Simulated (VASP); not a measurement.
# BaZrO3 in VASP: relaxation of the atoms with PBE

Aim: the relaxation of the atoms of BaZrO3 with PBE.

Everything below comes from runs of VASP 6.6.1. Logs are shortened: lines on timing, memory, paths and dates and some standing lists are left out, and cuts for length are marked.

### 1 The structure

The cell holds a slab with vacuum, 10 atoms: a = 4.200 Å, b = 4.200 Å, c = 20.300 Å, α = 90.00°, β = 90.00°, γ = 90.00°.

The cell was built by a generator and needn't be a form met in nature.

### 2 Relaxation of the atoms, PBE

INCAR reads:

```
ALGO = Normal ; DIPOL = 0.5 0.5 0.510
EDIFF = 1E-7 ; EDIFFG = -0.01
ENCUT = 520 ; GGA = PE
IBRION = 2 ; IDIPOL = 3
ISIF = 2 ; ISMEAR = 0
KPAR = 4 ; LASPH = True
LCHARG = False ; LDIPOL = True
LREAL = False ; LWAVE = False
NELM = 120 ; NSW = 90
PREC = Accurate ; SIGMA = 0.03
```

KPOINTS reads:

```
k-points
0
Gamma
  6 6 1
```

POSCAR reads:

```
BaZrO3
1.0
    4.2000000000      0.0000000000      0.0000000000
    0.0000000000      4.2000000000      0.0000000000
    0.0000000000      0.0000000000     20.3000000000
Ba O Zr
2 6 2
Direct
    0.0000000000      0.0000000000      0.3448275900
    0.0000000000      0.0000000000      0.5517241400
    0.5000000000      0.5000000000      0.3448275900
    0.0000000000      0.5000000000      0.4482758600
    0.5000000000      0.0000000000      0.4482758600
    0.5000000000      0.5000000000      0.5517241400
    0.0000000000      0.5000000000      0.6551724100
    0.5000000000      0.0000000000      0.6551724100
    0.5000000000      0.5000000000      0.4482758600
    0.5000000000      0.5000000000      0.6551724100
```

Potentials or basis: VASP PAW PBE potentials, release 64 (Ba_sv, O, Zr_sv).

The run is started by

```
cat potpaw_PBE.64/Ba_sv/POTCAR potpaw_PBE.64/O/POTCAR potpaw_PBE.64/Zr_sv/POTCAR > POTCAR
mpirun -np 4 vasp_std > vasp.out
```

OUTCAR:

```text
EDIFF = 1E-7
   EDIFFG = -0.01
   ENCUT = 520
   GGA = PE
   IBRION = 2
   ISIF = 2
   ISMEAR = 0
   LASPH = True
   LREAL = False
   NELM = 120
   NSW = 90
   PREC = Accurate

 ion  position               nearest neighbor table
   1  0.000  0.000  0.345-   4 2.97   5 2.97   4 2.97   5 2.97   3 2.97   3 2.97   3 2.97   3 2.97
                             9 3.64   9 3.64   9 3.64   9 3.64   2 4.20
   2  0.000  0.000  0.552-   7 2.97   8 2.97   7 2.97   8 2.97   6 2.97   6 2.97   6 2.97   6 2.97
                             5 2.97   4 2.97   5 2.97   4 2.97  10 3.64  10 3.64  10 3.64  10 3.64
   3  0.500  0.500  0.345-   9 2.10   1 2.97   1 2.97   1 2.97   1 2.97
   4  0.000  0.500  0.448-   9 2.10   9 2.10   1 2.97   1 2.97   2 2.97   2 2.97
   5  0.500  0.000  0.448-   9 2.10   9 2.10   1 2.97   1 2.97   2 2.97   2 2.97
   6  0.500  0.500  0.552-  10 2.10   9 2.10   2 2.97   2 2.97   2 2.97   2 2.97
   7  0.000  0.500  0.655-  10 2.10  10 2.10   2 2.97   2 2.97
   8  0.500  0.000  0.655-  10 2.10  10 2.10   2 2.97   2 2.97
   9  0.500  0.500  0.448-   3 2.10   4 2.10   5 2.10   5 2.10   4 2.10   6 2.10   1 3.64   1 3.64
                             1 3.64   1 3.64   2 3.64   2 3.64   2 3.64   2 3.64
  10  0.500  0.500  0.655-   6 2.10   7 2.10   8 2.10   8 2.10   7 2.10   2 3.64   2 3.64   2 3.64
                             2 3.64

  LATTYP: Found a simple tetragonal cell.
 ALAT       =     4.2000000000
 C/A-ratio  =     4.8333333333

  Lattice vectors:

 A1 = (   4.2000000000,   0.0000000000,   0.0000000000)
 A2 = (   0.0000000000,   4.2000000000,   0.0000000000)
 A3 = (   0.0000000000,   0.0000000000,  20.3000000000)

Analysis of symmetry for initial positions (statically):
=====================================================================
 Subroutine PRICEL returns:
 Original cell was already a primitive cell.

 Routine SETGRP: Setting up the symmetry group for a
 simple tetragonal supercell.

 Subroutine GETGRP returns: Found  8 space group operations
 (whereof  8 operations were pure point group operations)
 out of a pool of 16 trial point group operations.

The static configuration has the point symmetry C_4v.

Analysis of symmetry for dynamics (positions and initial velocities):
=====================================================================
 Subroutine PRICEL returns:
 Original cell was already a primitive cell.

 Routine SETGRP: Setting up the symmetry group for a
 simple tetragonal supercell.

 Subroutine GETGRP returns: Found  8 space group operations
 (whereof  8 operations were pure point group operations)
 out of a pool of 16 trial point group operations.

The dynamic configuration has the point symmetry C_4v.

 Subroutine INISYM returns: Found  8 space group operations
[... 146 lines left out ...]
  ext. energy  EPLUGINS =         0.00000000
  ---------------------------------------------------
  free energy    TOTEN  =       -81.13641369 eV

  energy without entropy =      -81.13641369  energy(sigma->0) =      -81.13641369

------------------------ aborting loop because EDIFF is reached ----------------------------------------

  FORCE on cell =-STRESS in cart. coord.  units (eV):
  Direction    XX          YY          ZZ          XY          YZ          ZX
  --------------------------------------------------------------------------------------
  -------------------------------------------------------------------------------------
  Total       -2.7961627     -2.7961627     -2.0798615      0.0000000      0.0000000     -0.0000000
  in kB      -12.5106076    -12.5106076     -9.3057285      0.0000000      0.0000000     -0.0000000
  external PRESSURE =     -11.4423145 kB  Pullay stress =       0.0000000 kB
[... 113 lines left out ...]
  FREE ENERGIE OF THE ION-ELECTRON SYSTEM (eV)
  ---------------------------------------------------
  free  energy   TOTEN  =       -81.2541046615 eV

  energy  without entropy=      -81.2541046615  energy(sigma->0) =      -81.25410466

 E-fermi :   0.0194     XC(G=0):  -5.1478

 val. band max:       -0.2256631261   @ k =   0.5000   0.5000   0.0000
 cond. band min:       1.3740631741   @ k =   0.0000   0.0000   0.0000
 fundamental gap:      1.5997263002
 Fermi energy:         0.0194481903

 k-point     1 :       0.0000    0.0000    0.0000
  band No.  band energies     occupation
      1     -48.4183      2.00000
      2     -48.1789      2.00000
      3     -27.5158      2.00000
      4     -26.7441      2.00000
      5     -26.5829      2.00000
      6     -26.5829      2.00000
[... 499 lines left out ...]
     47       4.6504      0.00000
     48       5.1756      0.00000

[... ionic steps 4 to 8 ...]

--------------------------------------- Ionic step        9  -------------------------------------------

 number of electron      79.9999999 magnetization

------------------------ aborting loop because EDIFF is reached ----------------------------------------
[... 83 lines left out ...]
--------------------------------------- Ionic step       11  -------------------------------------------

 number of electron      79.9999998 magnetization

 dipolmoment           0.000000      0.000000      0.176067 electrons x Angstroem

 Free energy of the ion-electron system (eV)
  ---------------------------------------------------
  ext. energy  EPLUGINS =         0.00000000
  ---------------------------------------------------
  free energy    TOTEN  =       -81.36646411 eV

  energy without entropy =      -81.36646411  energy(sigma->0) =      -81.36646411

 E-fermi :  -0.3114     XC(G=0):  -5.1294

 val. band max:       -0.5122397550   @ k =   0.5000   0.5000   0.0000
 cond. band min:       1.6458896275   @ k =   0.0000   0.0000   0.0000
 fundamental gap:      2.1581293825
 Fermi energy:        -0.3114326940

 k-point     1 :       0.0000    0.0000    0.0000
  band No.  band energies     occupation
      1     -48.3619      2.00000
      2     -48.2889      2.00000
      3     -27.2919      2.00000
      4     -26.8543      2.00000
      5     -26.4965      2.00000
      6     -26.4570      2.00000
[... 499 lines left out ...]
     47       4.6257      0.00000
     48       5.1577      0.00000

------------------------ aborting loop because EDIFF is reached ----------------------------------------

 vacuum level on the upper side and lower side of the slab       (xc-potential included)         0.770        -1.002

  FORCE on cell =-STRESS in cart. coord.  units (eV):
  Direction    XX          YY          ZZ          XY          YZ          ZX
  --------------------------------------------------------------------------------------
  -------------------------------------------------------------------------------------
  Total       -0.7163287     -0.7163287     -0.1186829      0.0000000      0.0000000      0.0000000
  in kB       -3.2050021     -3.2050021     -0.5310117      0.0000000      0.0000000      0.0000000
  external PRESSURE =      -2.3136720 kB  Pullay stress =       0.0000000 kB
[... 25 lines left out ...]
  FREE ENERGIE OF THE ION-ELECTRON SYSTEM (eV)
  ---------------------------------------------------
  free  energy   TOTEN  =       -81.3664641141 eV

  energy  without entropy=      -81.3664641141  energy(sigma->0) =      -81.36646411

 reached required accuracy - stopping structural energy minimisation

 vacuum level on the upper side and lower side of the slab         4.233         2.396
```

OSZICAR:

```text
N       E                     dE             d eps       ncg     rms          rms(c)
DAV:   1     0.852232097014E+03    0.85223E+03   -0.38499E+04  1048   0.145E+03
DAV:   2     0.223763838418E+01   -0.84999E+03   -0.82696E+03  1320   0.380E+02
DAV:   3    -0.941340292029E+02   -0.96372E+02   -0.95870E+02  1280   0.130E+02
DAV:   4    -0.994277874628E+02   -0.52938E+01   -0.52873E+01  1632   0.279E+01
[... 190 lines left out ...]
DAV:   6    -0.813664629821E+02   -0.60264E-06   -0.24536E-06  1304   0.774E-03    0.302E-03
DAV:   7    -0.813664636810E+02   -0.69898E-06   -0.88054E-07  1024   0.440E-03    0.125E-03
DAV:   8    -0.813664638937E+02   -0.21263E-06   -0.85273E-08   712   0.179E-03    0.679E-04
DAV:   9    -0.813664640392E+02   -0.14556E-06   -0.10295E-07   744   0.198E-03    0.345E-04
DAV:  10    -0.813664641141E+02   -0.74838E-07   -0.40931E-08   720   0.952E-04
  11 F= -.81366464E+02 E0= -.81366464E+02  d E =-.281825E-03
```

It took 14 min on 4 MPI ranks of Intel Xeon Platinum 8259CL at 2.50GHz (Skylake/Cascade Lake), shared host; peak memory 0.55 GiB.

Results:

```
Free energy                  : -81.3665 eV
Energy gained by relaxing    : 23.0 meV/atom
Ionic steps                  : 11
Largest force after relaxing : 0.008 eV/Å
Band gap on the k mesh       : 2.16 eV, indirect (least direct gap 2.70 eV)
```

Forces on the atoms (eV/Å):
```
Ba   0.000  0.000  0.002
Ba   0.000  0.000 -0.008
O    0.000  0.000  0.004
O    0.000  0.000 -0.001
O    0.000  0.000 -0.001
O    0.000  0.000 -0.005
O    0.000  0.000  0.005
O    0.000  0.000  0.005
Zr   0.000  0.000 -0.008
Zr   0.000  0.000  0.006
```

The path:
```tsv
step	energy change (eV)	largest force (eV/Å)	pressure (GPa)
1	0.0000	1.3634	-1.14
2	-0.1124	1.2851	-0.62
3	-0.1177	1.0533	-0.74
4	-0.2038	0.4698	-0.55
5	-0.2229	0.3584	-0.37
6	-0.2262	0.3367	-0.26
7	-0.2282	0.1198	-0.31
8	-0.2296	0.0670	-0.25
9	-0.2298	0.0823	-0.22
10	-0.2298	0.0809	-0.24
11	-0.2301	0.0080	-0.23
```

Final structure:
```
Ba O Zr
1.0
     4.20000    0.00000    0.00000
     0.00000    4.20000    0.00000
     0.00000    0.00000   20.30000
Ba O Zr
2 6 2
Cartesian
  0.0000 0.0000 7.1179
  0.0000 0.0000 11.3540
  2.1000 2.1000 6.9726
  0.0000 2.1000 9.0561
  2.1000 0.0000 9.0561
  2.1000 2.1000 11.2317
  0.0000 2.1000 13.2835
  2.1000 0.0000 13.2835
  2.1000 2.1000 9.0174
  2.1000 2.1000 13.2272
```

Caveat: spin-orbit coupling is left out, which moves the levels of the heavy elements. A hybrid or GW would open this gap; PBE tends to underestimate it.
